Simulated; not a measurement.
Method: DFT PBE, scalar-relativistic, plane waves, PAW. Cutoff 420 eV, Γ-centred 12×10×4 mesh (12-atom cell), Gaussian smearing of 0.01 eV, collinear spin.

The zero of energy is the elements' standard structures at the same level (N₂ as a molecule); no fitted shifts are applied.

Question: Find a candidate orthorhombic narrow-gap semiconductor with formula Al5CrN6, with a gap near 0.3 eV, a formation energy near −1.05 eV/atom, about 9 Å³ per atom and a net moment near 0.2 μB per atom, in a cell of 12 atoms. Its symmetry should be Pmmm (No. 47).

Answer: Al5CrN6, space group Pmmm (No. 47). Al on a site of symmetry mm2 is surrounded by 6 N at 2.02–2.05 Å; Al on a second site of symmetry mm2 is surrounded by 6 N at 2.05 Å; Cr is surrounded by 6 N at 2.05–2.08 Å; N on a site of symmetry mmm is surrounded by 4 Al at 2.05 Å and 2 Cr at 2.05 Å; 4 more sites not described.

```cif
data_structure
_symmetry_space_group_name_H-M 'P 1'
_symmetry_Int_Tables_number 1
_cell_length_a 2.8916
_cell_length_b 4.1012
_cell_length_c 8.6729
_cell_angle_alpha 90.000
_cell_angle_beta 90.000
_cell_angle_gamma 90.000
_cell_volume 102.85
loop_
_atom_site_label
_atom_site_type_symbol
_atom_site_fract_x
_atom_site_fract_y
_atom_site_fract_z
_atom_site_occupancy
Al1 Al 0.00000 0.00000 0.16522 1
Al2 Al 0.50000 0.50000 0.33288 1
Al3 Al 0.50000 0.50000 0.66712 1
Al4 Al 0.00000 0.00000 0.83478 1
Al5 Al 0.50000 0.50000 0.00000 1
Cr1 Cr 0.00000 0.00000 0.50000 1
N1 N 0.00000 0.50000 0.50000 1
N2 N 0.50000 0.00000 0.67179 1
N3 N 0.00000 0.50000 0.83398 1
N4 N 0.50000 0.00000 0.00000 1
N5 N 0.00000 0.50000 0.16602 1
N6 N 0.50000 0.00000 0.32821 1
```

| Item | Value |
| --- | --- |
| Volume per atom | 8.57 Å³ |
| Density | 4.37 g/cm³ |
| Energy over the elements | −1.046 eV/atom |
| Gap on the 12×10×4 mesh of the 12-atom cell | 0.29 eV |
| Net moment per atom | 0.25 μB |
| Moment by site | Cr 2.3 μB |

The structure comes from a generated guess, relaxed at this level; another structure or a mixture of phases may lie lower. Other answers may fit too; this one was computed.

Kohn–Sham gaps at this level usually fall short of measured ones. Another magnetic order may lie lower. Small gaps are read on the mesh alone, and bands can cross between its points. A structure relaxed within its symmetry needn't be a true minimum. Site moments count only spheres around the atoms; the net moment includes the space between them.

Wall-clock times with 12 atoms in the input, where recorded: PBE single point, 76 s; PBE cell relaxation (2 runs), 8.5 to 11 min each. They ran on one thread of Intel Xeon at 2.5 GHz (Skylake/Cascade Lake). Launch command: `dft run input.yaml --threads 1 --pin off --max-ram 2560MiB --backend cpu --events-out ev --progress --plain --runs-dir out`. Each time covers all that its run computed. The hosts were shared, so the times are rough. The program was a development build.
